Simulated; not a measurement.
# N on Ni(100): change of the work function

Aim: the work function of Ni(100) at several coverages of N (hollow site), and the dipole that each adsorbate carries.

Method: plane-wave DFT, PBE, built-in PAW.

**1. The starting structure**

The cell holds 4 atoms: 4 Ni. Cell: a = 2.489 Å, b = 2.489 Å, c = 23.280 Å, α = 90.0°, β = 90.0°, γ = 90.0°. Vacuum lies along c.

**2. The clean slab**

The bare slab comes first, as the zero from which every change is counted. The two lowest layers are held at bulk places and the upper ones relax. The dipole correction removes the false field that a one-sided slab makes across the periodic vacuum, so each face gets a flat vacuum level of its own.

Input file input.yaml:

```yaml
crystal:
  lattice:
    - [2.4890158698, 0.0, 0.0]
    - [0.0, 2.4890158698, 0.0]
    - [0.0, 0.0, 23.28]
  atoms:
    - { symbol: Ni, position: [0.5, 0.5, 0.3865979381], spin: 0.7 }
    - { symbol: Ni, position: [0.0, 0.0, 0.4621993127], spin: 0.7 }
    - { symbol: Ni, position: [0.5, 0.5, 0.5378006873], spin: 0.7 }
    - { symbol: Ni, position: [0.0, 0.0, 0.6134020619], spin: 0.7 }
magnetization:
  spin_polarized: true
kpoints:
  mp_grid: { grid: [12, 12, 1] }
hamiltonian:
  xc: pbe
scf:
  occupations: { method: fermi_dirac, width: 0.1 }
  convergence: { dr2_threshold: 1.0e-08 }
efield:
  axis: 3
  dipole_correction: true
  ramp_position: 0.97
  ramp_width: 0.06
relax:
  f_tol: 0.02
  max_steps: 60
  constraints: [{ sites: [0, 1] }]
output:
  write_potential: true
  write_density: true
  volumetric_format: npy
```

Run with:

```console
$ dft run input.yaml --threads 4 --pin off --max-ram 16384MiB --backend cpu --events-out ev --progress --plain --runs-dir out
```

Numbers of over 12 decimals in the logs are rounded to 6 here.

Output:

```text
Engine: dft, aarch64-unknown-linux-gnu
Pseudopotentials: kind: paw
Pseudopotential: Ni, paw, valence charge 18, recommended cutoff 420 eV (normal), Ni.paw
Functional definition: PBE
  parameter kappa = 0.804
  parameter beta = 0.066725
  exchange = pbe_x(kappa = kappa, mu = beta*pi^2/3)
  correlation = pbe_c(beta = beta)
Crystal: 4 atoms, lattice volume = 144.224 Å³
Basis set: ecut = 420 eV, 2797 PW (Γ), exchange–correlation on 36×36×320 points (8 copies of the dense FFT grid, shifted against one another)
Bands: 45, of which v1, the nominal top of the filled ones, is band 36 counted from 1 (35 counted from 0)
Symmetry: 8 space group operations
k-points: 28 of 144
Non-local potential: Ni, projectors of the file, l = 0: 3, l = 1: 2, l = 2: 3, l = 3: 1
PAW form: soft (Blöchl's): semilocal exchange-correlation on the pseudo side does not see the compensation charge
PAW one-centre angular grid: Ni, 590 points (default); XC on 64 Gauss nodes
Initial density: superposition of atomic densities (neutral atoms: chi_scale 0, normalization atom)
Starting moments: Σ|m| = 2.8 μB on 4 of 4 sites
Initial wavefunctions: pseudopotential atomic-orbital guess
Functional: x = pbe(κ = 0.804, μ = 0.219515), c = pbe(β = 0.066725)
SCF iter   1: F=—  HF=-23353.273584 eV  |F-HF|=—  |Δ(HF+E_count)|=         —  Δρ=2.27e-2 (↑1.48e-2 ↓2.27e-2)  dr2=3.71e0  dr2_m=2.44e-1  M=2.982 μB ∫|m|=3.119 μB  β_m=1.00  ethr=3.10e-3  p=-0.000 e·Å  D=-6.64e-14 V/Å  ΔV_dip=0.00 eV  dr2_dipole=1.59e-8  V_vac-E_F(+/−)=7.12/7.12 eV  ⟨swp⟩=12.1  Hψ=13190  notcnv=0  defer=20
Mixer restart at iter 1: flushing history
efield: sawtooth ramp at fractional position 0.9700 (set: `efield.ramp_position`, or a place that a band, a saddle search or an elastic batch's reference lends), width 0.0600; the density the first Hamiltonian is built on has a dipole p = -0.000 e·Å; the dipole correction subtracts the counter field D = -6.64e-14 V/Å, which shifts the + side's vacuum level by +0.00 eV against the − side's; the planar-averaged density in the ramp window peaks in size at 2.1e-5 e/Å³
preconditioner: auto → LDOS  [metal: Δε(μ)=0.011 eV  Ē_g=6.947 eV  σ=0.100 eV  W_gap=0.03  n_scr=18 (ndim 8)  ℏωp=19.6 eV  f_vac=0.627  D(μ)=8.52/eV (n_scr^D=84)]
spin=Collinear: LDOS preconditioning applied to the charge; magnetization (m = ρ↑ − ρ↓) channel mixes plain (no charge-response kernel on spin).
SCF iter   2: F=—  HF=-23353.965802 eV  |F-HF|=—  |Δ(HF+E_count)|=   6.92e-1  Δρ=1.21e-2 (↑1.21e-2 ↓9.33e-3)  dr2=7.32e-1  dr2_m=5.55e-3  M=2.942 μB ∫|m|=3.205 μB  β_m=0.33  ethr=3.10e-3  p=-0.000 e·Å  D=-5.03e-4 V/Å  ΔV_dip=0.01 eV  dr2_dipole=3.44e-4  V_vac-E_F(+/−)=6.25/6.24 eV  ⟨swp⟩=2.6  Hψ=4391  notcnv=0  defer=71
density mixer auto → msr1: a metal under ldos (density of states about μ 3.98 of a free-electron gas's, 18 screened modes)
SCF iter   3: F=—  HF=-23355.551918 eV  |F-HF|=—  |Δ(HF+E_count)|=    1.59e0  Δρ=4.88e-3 (↑4.88e-3 ↓4.71e-3)  dr2=1.34e-1  dr2_m=2.77e-3  M=2.939 μB ∫|m|=3.247 μB  β_m=0.46  ethr=1.02e-3  p=0.000 e·Å  D=3.79e-5 V/Å  ΔV_dip=-0.00 eV  dr2_dipole=3.40e-4  V_vac-E_F(+/−)=5.73/5.73 eV  ⟨swp⟩=3.0  Hψ=4152  notcnv=0  defer=71
SCF iter   4: F=—  HF=-23356.854318 eV  |F-HF|=—  |Δ(HF+E_count)|=         —  Δρ=5.23e-3 (↑4.55e-3 ↓5.23e-3)  dr2=8.94e-2  dr2_m=2.31e-3  M=2.908 μB ∫|m|=3.268 μB  β_m=0.46  ethr=1.86e-4  p=0.000 e·Å  D=3.25e-4 V/Å  ΔV_dip=-0.01 eV  dr2_dipole=2.72e-4  V_vac-E_F(+/−)=5.25/5.26 eV  ⟨swp⟩=3.1  Hψ=4802  notcnv=0  defer=73
SCF iter   5: F=—  HF=-23357.159715 eV  |F-HF|=—  |Δ(HF+E_count)|=   3.05e-1  Δρ=4.07e-3 (↑1.37e-3 ↓4.07e-3)  dr2=2.79e-2  dr2_m=4.11e-3  M=2.834 μB ∫|m|=3.203 μB  β_m=0.73  ethr=1.24e-4  p=0.000 e·Å  D=4.54e-4 V/Å  ΔV_dip=-0.01 eV  dr2_dipole=8.32e-6  V_vac-E_F(+/−)=5.09/5.10 eV  ⟨swp⟩=2.2  Hψ=4058  notcnv=0  defer=82
SCF iter   6: F=—  HF=-23357.242206 eV  |F-HF|=—  |Δ(HF+E_count)|=   8.25e-2  Δρ=3.24e-3 (↑1.11e-3 ↓3.24e-3)  dr2=1.63e-2  dr2_m=1.92e-3  M=2.757 μB ∫|m|=3.129 μB  β_m=0.87  ethr=3.88e-5  p=0.000 e·Å  D=5.28e-6 V/Å  ΔV_dip=-0.00 eV  dr2_dipole=5.76e-6  V_vac-E_F(+/−)=4.96/4.96 eV  ⟨swp⟩=2.1  Hψ=4145  notcnv=0  defer=90
SCF iter   7: F=—  HF=-23357.242451 eV  |F-HF|=—  |Δ(HF+E_count)|=   2.45e-4  Δρ=1.82e-3 (↑1.56e-3 ↓1.82e-3)  dr2=9.87e-3  dr2_m=8.37e-5  M=2.755 μB ∫|m|=3.127 μB  β_m=0.66  ethr=2.26e-5  p=0.000 e·Å  D=3.27e-4 V/Å  ΔV_dip=-0.01 eV  dr2_dipole=7.54e-5  V_vac-E_F(+/−)=4.88/4.89 eV  ⟨swp⟩=2.4  Hψ=4725  notcnv=0  defer=98
SCF iter   8: F=—  HF=-23357.240247 eV  |F-HF|=—  |Δ(HF+E_count)|=   2.20e-3  Δρ=2.55e-4 (↑1.49e-4 ↓2.55e-4)  dr2=1.70e-4  dr2_m=2.56e-5  M=2.755 μB ∫|m|=3.126 μB  β_m=0.74  ethr=1.37e-5  p=-0.000 e·Å  D=-1.23e-5 V/Å  ΔV_dip=0.00 eV  dr2_dipole=2.02e-6  V_vac-E_F(+/−)=4.91/4.91 eV  ⟨swp⟩=2.0  Hψ=3863  notcnv=0  defer=95
SCF iter   9: F=—  HF=-23357.240285 eV  |F-HF|=—  |Δ(HF+E_count)|=   3.76e-5  Δρ=2.28e-4 (↑1.75e-4 ↓2.28e-4)  dr2=8.95e-5  dr2_m=2.42e-5  M=2.752 μB ∫|m|=3.123 μB  β_m=0.72  ethr=2.35e-7  p=0.000 e·Å  D=1.30e-4 V/Å  ΔV_dip=-0.00 eV  dr2_dipole=5.69e-6  V_vac-E_F(+/−)=4.89/4.89 eV  ⟨swp⟩=3.1  Hψ=5271  notcnv=0  defer=95
SCF iter  10: F=—  HF=-23357.240274 eV  |F-HF|=—  |Δ(HF+E_count)|=   1.09e-5  Δρ=1.36e-4 (↑1.03e-4 ↓1.36e-4)  dr2=4.25e-5  dr2_m=4.06e-6  M=2.751 μB ∫|m|=3.123 μB  β_m=0.67  ethr=1.24e-7  p=-0.000 e·Å  D=-5.54e-5 V/Å  ΔV_dip=0.00 eV  dr2_dipole=1.87e-7  V_vac-E_F(+/−)=4.88/4.88 eV  ⟨swp⟩=2.4  Hψ=4528  notcnv=0  defer=95
SCF iter  11: F=—  HF=-23357.240265 eV  |F-HF|=—  |Δ(HF+E_count)|=   9.06e-6  Δρ=4.36e-5 (↑3.22e-5 ↓4.36e-5)  dr2=6.02e-6  dr2_m=2.16e-7  M=2.751 μB ∫|m|=3.123 μB  β_m=0.74  ethr=5.90e-8  p=-0.000 e·Å  D=-1.22e-5 V/Å  ΔV_dip=0.00 eV  dr2_dipole=2.13e-7  V_vac-E_F(+/−)=4.88/4.88 eV  ⟨swp⟩=2.1  Hψ=3389  notcnv=0  defer=95
SCF iter  12: F=—  HF=-23357.240265 eV  |F-HF|=—  |Δ(HF+E_count)|=   8.11e-7  Δρ=7.83e-6 (↑5.13e-6 ↓7.83e-6)  dr2=2.13e-7  dr2_m=3.28e-8  M=2.751 μB ∫|m|=3.123 μB  β_m=0.71  ethr=8.36e-9  p=-0.000 e·Å  D=-6.07e-7 V/Å  ΔV_dip=0.00 eV  dr2_dipole=4.93e-9  V_vac-E_F(+/−)=4.88/4.88 eV  ⟨swp⟩=2.5  Hψ=4576  notcnv=0  defer=95
SCF iter  13: F=—  HF=-23357.240266 eV  |F-HF|=—  |Δ(HF+E_count)|=   2.53e-7  Δρ=4.72e-6 (↑3.25e-6 ↓4.72e-6)  dr2=1.06e-8  dr2_m=1.72e-8  M=2.751 μB ∫|m|=3.123 μB  β_m=0.85  ethr=2.96e-10  p=-0.000 e·Å  D=-1.92e-7 V/Å  ΔV_dip=0.00 eV  dr2_dipole=6.69e-11  V_vac-E_F(+/−)=4.88/4.88 eV  ⟨swp⟩=2.6  Hψ=4081  notcnv=0  defer=95
[...]
spin=Collinear: LDOS preconditioning applied to the charge; magnetization (m = ρ↑ − ρ↓) channel mixes plain (no charge-response kernel on spin).
SCF iter   2: F=—  HF=-23357.251606 eV  |F-HF|=—  |Δ(HF+E_count)|=   2.08e-3  Δρ=4.93e-4 (↑4.93e-4 ↓4.31e-4)  dr2=2.42e-3  dr2_m=1.26e-5  M=2.753 μB ∫|m|=3.125 μB  β_m=0.33  ethr=1.74e-5  p=0.001 e·Å  D=8.92e-4 V/Å  ΔV_dip=-0.02 eV  dr2_dipole=6.01e-4  V_vac-E_F(+/−)=4.85/4.87 eV  ⟨swp⟩=2.0  Hψ=4020  notcnv=0  defer=97
density mixer auto → msr1: a metal under ldos (density of states about μ 3.61 of a free-electron gas's, 18 screened modes)
SCF iter   3: F=—  HF=-23357.251435 eV  |F-HF|=—  |Δ(HF+E_count)|=   1.70e-4  Δρ=4.88e-4 (↑4.88e-4 ↓2.49e-4)  dr2=7.45e-4  dr2_m=9.23e-5  M=2.753 μB ∫|m|=3.125 μB  β_m=0.45  ethr=3.36e-6  p=0.001 e·Å  D=1.05e-3 V/Å  ΔV_dip=-0.02 eV  dr2_dipole=1.32e-4  V_vac-E_F(+/−)=4.85/4.87 eV  ⟨swp⟩=1.7  Hψ=2899  notcnv=0  defer=97
SCF iter   4: F=—  HF=-23357.251505 eV  |F-HF|=—  |Δ(HF+E_count)|=   7.03e-5  Δρ=2.40e-4 (↑2.32e-4 ↓2.40e-4)  dr2=9.17e-5  dr2_m=6.34e-5  M=2.751 μB ∫|m|=3.123 μB  β_m=0.53  ethr=1.03e-6  p=0.000 e·Å  D=5.67e-4 V/Å  ΔV_dip=-0.01 eV  dr2_dipole=1.16e-5  V_vac-E_F(+/−)=4.86/4.88 eV  ⟨swp⟩=1.7  Hψ=3009  notcnv=0  defer=97
SCF iter   5: F=—  HF=-23357.251553 eV  |F-HF|=—  |Δ(HF+E_count)|=   4.73e-5  Δρ=1.13e-4 (↑1.13e-4 ↓1.13e-4)  dr2=1.01e-5  dr2_m=1.59e-5  M=2.750 μB ∫|m|=3.121 μB  β_m=0.77  ethr=1.27e-7  p=0.000 e·Å  D=2.75e-4 V/Å  ΔV_dip=-0.01 eV  dr2_dipole=3.83e-6  V_vac-E_F(+/−)=4.88/4.88 eV  ⟨swp⟩=2.0  Hψ=4028  notcnv=0  defer=97
SCF iter   6: F=—  HF=-23357.251569 eV  |F-HF|=—  |Δ(HF+E_count)|=   1.68e-5  Δρ=7.85e-5 (↑5.67e-5 ↓7.85e-5)  dr2=3.06e-5  dr2_m=6.48e-7  M=2.749 μB ∫|m|=3.121 μB  β_m=0.66  ethr=1.40e-8  p=0.000 e·Å  D=1.79e-5 V/Å  ΔV_dip=-0.00 eV  dr2_dipole=5.26e-6  V_vac-E_F(+/−)=4.88/4.88 eV  ⟨swp⟩=2.9  Hψ=5168  notcnv=0  defer=97
SCF iter   7: F=—  HF=-23357.251567 eV  |F-HF|=—  |Δ(HF+E_count)|=   2.72e-6  Δρ=2.43e-5 (↑2.43e-5 ↓2.06e-5)  dr2=3.46e-6  dr2_m=1.90e-7  M=2.749 μB ∫|m|=3.120 μB  β_m=0.58  ethr=1.40e-8  p=0.000 e·Å  D=3.63e-5 V/Å  ΔV_dip=-0.00 eV  dr2_dipole=8.58e-7  V_vac-E_F(+/−)=4.88/4.88 eV  ⟨swp⟩=2.1  Hψ=4407  notcnv=0  defer=97
SCF iter   8: F=—  HF=-23357.251567 eV  |F-HF|=—  |Δ(HF+E_count)|=   1.71e-7  Δρ=1.64e-5 (↑7.45e-6 ↓1.64e-5)  dr2=4.31e-7  dr2_m=7.83e-8  M=2.749 μB ∫|m|=3.120 μB  β_m=0.56  ethr=4.80e-9  p=0.000 e·Å  D=4.07e-5 V/Å  ΔV_dip=-0.00 eV  dr2_dipole=1.86e-8  V_vac-E_F(+/−)=4.88/4.88 eV  ⟨swp⟩=2.3  Hψ=3810  notcnv=0  defer=97
SCF iter   9: F=—  HF=-23357.251567 eV  |F-HF|=—  |Δ(HF+E_count)|=   2.09e-7  Δρ=6.24e-6 (↑6.24e-6 ↓6.00e-6)  dr2=8.28e-8  dr2_m=2.06e-8  M=2.748 μB ∫|m|=3.120 μB  β_m=0.54  ethr=5.99e-10  p=0.000 e·Å  D=3.78e-5 V/Å  ΔV_dip=-0.00 eV  dr2_dipole=2.72e-9  V_vac-E_F(+/−)=4.88/4.88 eV  ⟨swp⟩=2.8  Hψ=4699  notcnv=0  defer=97
SCF iter  10: F=—  HF=-23357.251567 eV  |F-HF|=—  |Δ(HF+E_count)|=   6.34e-9  Δρ=4.09e-6 (↑1.47e-6 ↓4.09e-6)  dr2=1.12e-8  dr2_m=8.04e-9  M=2.748 μB ∫|m|=3.120 μB  β_m=0.58  ethr=1.15e-10  p=0.000 e·Å  D=4.37e-5 V/Å  ΔV_dip=-0.00 eV  dr2_dipole=1.51e-10  V_vac-E_F(+/−)=4.88/4.88 eV  ⟨swp⟩=2.6  Hψ=4378  notcnv=0  defer=97
SCF iter  11: F=—  HF=-23357.251567 eV  |F-HF|=—  |Δ(HF+E_count)|=   2.99e-8  Δρ=1.39e-6 (↑1.36e-6 ↓1.39e-6)  dr2=4.68e-9  dr2_m=1.47e-9  M=2.748 μB ∫|m|=3.120 μB  β_m=0.55  ethr=1.56e-11  p=0.000 e·Å  D=4.29e-5 V/Å  ΔV_dip=-0.00 eV  dr2_dipole=9.23e-10  V_vac-E_F(+/−)=4.88/4.88 eV  ⟨swp⟩=2.4  Hψ=4299  notcnv=0  defer=97
SCF iter  12: F=-23357.251567 eV  HF=-23357.251567 eV  |F-HF|=5.46e-10  |Δ(HF+E_count)|=  4.22e-10  Δρ=7.51e-7 (↑2.52e-7 ↓7.51e-7)  dr2=3.17e-9  dr2_m=1.71e-10  M=2.748 μB ∫|m|=3.120 μB  ethr=6.50e-12  p=0.000 e·Å  D=4.46e-5 V/Å  ΔV_dip=-0.00 eV  dr2_dipole=5.60e-10  V_vac-E_F(+/−)=4.88/4.88 eV  ⟨swp⟩=6.8  Hψ=16903  notcnv=0
SCF 3 converged in 12 iterations: F = -23357.251567 eV  dr2 = 3.17e-9
  greatest PAW one-centre occupation: 1.001 electrons in one spin orbital (limit 2), on the Ni atom at site 3 (counted from 0), in its partial waves of l = 1
relax step   3: F+E_penalty+E_count = -23357.25156682 eV  Δ(F+E_penalty+E_count) = -4.782e-3 eV  max|allowed force component| = 1.641e-2 eV/Å  Δτ_max = 0.0268 Å  (12 SCF iters, accepted)
NSCF: frozen V_eff on 28 k-points
the band table was solved once a step of the walk had ended and its energy, with any forces and stress, was formed, with the checks that follow a solve (14613 applications of the Hamiltonian). They found nothing against the state; the energy, forces and stress were not computed again (output.eigenvalues in the input reference)
WARN: The output density's exchange-correlation potential varies sharply where the density is thin. Do not read a vacuum level from v_tot or v_xc, or from such a field of the output density. On a cell that repeats whose density bears no net charge and no dipole along the vacuum's axis use v_es (v_loc + v_h of the components); under efield.dipole_correction with no amplitude use v_es + v_field, which holds any externa [...]
SCF converged after 12 iterations
Magnetization: 2.7484 μB (37.3742 up, 34.6258 down)
Absolute magnetization: 3.1226 μB (∫|ρ↑−ρ↓|, with the PAW one-centre terms)
Spin contamination: 0.0390 ħ² per cell (⟨S²⟩ above its minimum at these occupations)
Per-site moments (μB) at R_I (Å): [(0.762882, 1.026719), (0.693008, 1.026719), (0.696430, 1.007501), (0.757957, 1.007501)]
Free energy (F): -23357.251567 eV
Harris-Foulkes:  -23357.251567 eV  (|F-HF|=5.46e-10)
Internal energy: -23357.011351 eV  (E = F + TS)
E sigma→0 (E₀):  -23357.131459 eV
Entropy (-TS):   -0.240216 eV (-60.054 meV/atom)
Fermi energy:    2.140071 eV
Dipole field:    D = 0.000007 V/Å  (p = 0.000006 e·Å, saw-weighted, corrected)
Work function:   Φ+ = 4.8828 eV   Φ− = 4.8830 eV
Levels:          The Fermi level and band energies are counted from a zero that moves with the ramp; work functions are not
--- Per-component energies (eV) ---
  E_band       = -2276.906321
  E_kinetic    = 1125.839521
  E_local      = -160320.726058  (includes V_loc(G=0)·N_el)
  E_nonlocal   = 2550.732742
  E_hartree    = 78456.156364
  E_xc         = -335.347096
  E_vxc        = -432.080370  (∫ρ·V_xc dr)
  E_paw        = -6525.524441  (= ΣΔE_a)
  E_vpaw       = -2112.983663  (= ΣTr[D̂ρ^β])
  E_aug_tail   = 0.002110  (compensation charges beyond the density's cutoff)
  E_efield     = 0.000000  (sawtooth field / dipole correction)
  E_vefield    = 0.000003  (∫n·V_field dr)
  E_ewald      = 61691.855507
  E_smearing   = -0.240216  (= −TS)
  E_closure    = 0.000000  (closes the sum)
  Σ components = -23357.251567   (vs F -23357.251567, Δ=0.00e0)
--- Forces (eV/Å), atoms counted from 1 ---
  atom   1  Ni    -0.00000000     0.00000000     0.33191270
  atom   2  Ni    -0.00000000     0.00000000    -0.32933477
  atom   3  Ni    -0.00000000     0.00000000    -0.01641471
  atom   4  Ni     0.00000000     0.00000000     0.01384867
  max |Σ_I F_I| component: 1.19e-5 eV/Å
--- Band table (eV; the first three rows and the last of 56) ---
  k-point 0 ↑: bands = [... 32 lower, 1.1728, 1.2119, 1.2119, 1.4613, 1.5649, 1.5845, 1.5845, 2.2601, ... 5 higher]
  k-point 1 ↑: bands = [... 32 lower, 0.9720, 1.0134, 1.3137, 1.3535, 1.3948, 1.5289, 1.6083, 2.6289, ... 5 higher]
  k-point 2 ↑: bands = [... 32 lower, 0.8601, 0.8667, 1.2735, 1.3092, 1.4367, 1.5181, 1.6057, 3.3597, ... 5 higher]
  k-point 27 ↓: bands = [... 32 lower, 2.4956, 2.5557, 2.7827, 2.8183, 5.6265, 5.6265, 8.0826, 8.0826, ... 5 higher]
--- Relaxed structure (3 steps of the walk, 3 accepted, 0 SCFs on fresh bases) ---
  F+E_penalty+E_count = -23357.25156682 eV   max|allowed force component| = 1.641e-2 eV/Å
  atoms:
    - { symbol: Ni, position: [0.5, 0.5, 0.386598] }
    - { symbol: Ni, position: [0.0, 0.0, 0.4621993127] }
    - { symbol: Ni, position: [0.5, 0.5, 0.538752] }
    - { symbol: Ni, position: [0, 0.0, 0.611496] }
```

Elapsed: 44 s, on 4 threads of Arm Neoverse V1, shared host; peak memory 0.6 GiB; 2.9 min of CPU time.

Step by step:

```tsv
step	energy less that of the first step (eV)	largest force component (eV/Å)
1	0.0000	0.3940
2	-0.0065	0.2673
3	-0.0113	0.0164
```

Forces are held to the 8 operations that the run works with; a distortion that breaks them can't arise in this run.

The atoms that moved most (Å):

```tsv
atom	dx	dy	dz	length
Ni4	0.000	0.000	-0.044	0.044
Ni3	0.000	0.000	0.022	0.022
```

Final coordinates:

```xyz
4
Lattice="2.4890 0.0000 0.0000 0.0000 2.4890 0.0000 0.0000 0.0000 23.2800" Properties=species:S:1:pos:R:3
Ni    1.2445    1.2445    9.0000
Ni    0.0000    0.0000   10.7600
Ni    1.2445    1.2445   12.5421
Ni    0.0000    0.0000   14.2356
```

This step gave:

```yaml
energy_at_zero_smearing: -23357.1315 eV
total_moment: 2.748 μB
site_moments: 0.7629, 0.6930, 0.6964, 0.7580 μB
work_function_upper_face: 4.883 eV
dipole_along_the_normal: 5.64e-6 e·Å
```

Running mean over 1.76 Å of the planar mean; the ramp of the sawtooth is left out. Electron's electrostatic potential energy less the Fermi level against z:

```tsv
z (Å)	electron's electrostatic potential energy less the Fermi level (eV)
3.0	4.88
3.5	4.88
4.0	4.88
4.5	4.88
5.0	4.88
5.5	4.87
6.0	4.84
6.5	4.74
7.0	4.38
7.5	2.92
8.0	-1.70
8.5	-7.37
9.0	-9.86
9.5	-10.2
10.0	-10.3
10.5	-10.3
11.0	-10.3
11.5	-10.1
12.0	-10.2
12.5	-10.4
13.0	-10.9
13.5	-11.0
14.0	-10.5
14.5	-9.08
15.0	-4.60
15.5	1.15
16.0	3.97
16.5	4.63
17.0	4.81
17.5	4.86
18.0	4.88
18.5	4.88
19.0	4.88
19.5	4.88
20.0	4.88
```

Site moment by atom:

```tsv
atom	site moment (μB)
Ni1	0.763
Ni2	0.693
Ni3	0.696
Ni4	0.758
```

The relaxation took 3 steps and lowered the energy by 0.011 eV; the largest force on the free atoms ends at 0.016 eV/Å.

The work function of the upper face is 4.88 eV.

(Part 1 of 4 ends here.)

[Logs are printed without paths, hosts, clocks, repeated set-up lines and the standing remarks that a program may print on its own settings, such as how far it seeks lower states.]

[Hosts, paths, dates, database ids (printed as entryN), source tags and the programs' standing remarks are cut or masked in the printed files.]

[Maps of the electrostatic potential energy from the program leave out the sawtooth potential of an applied field or a dipole correction, so their vacuum need not be flat; planar profiles and work functions include it.]
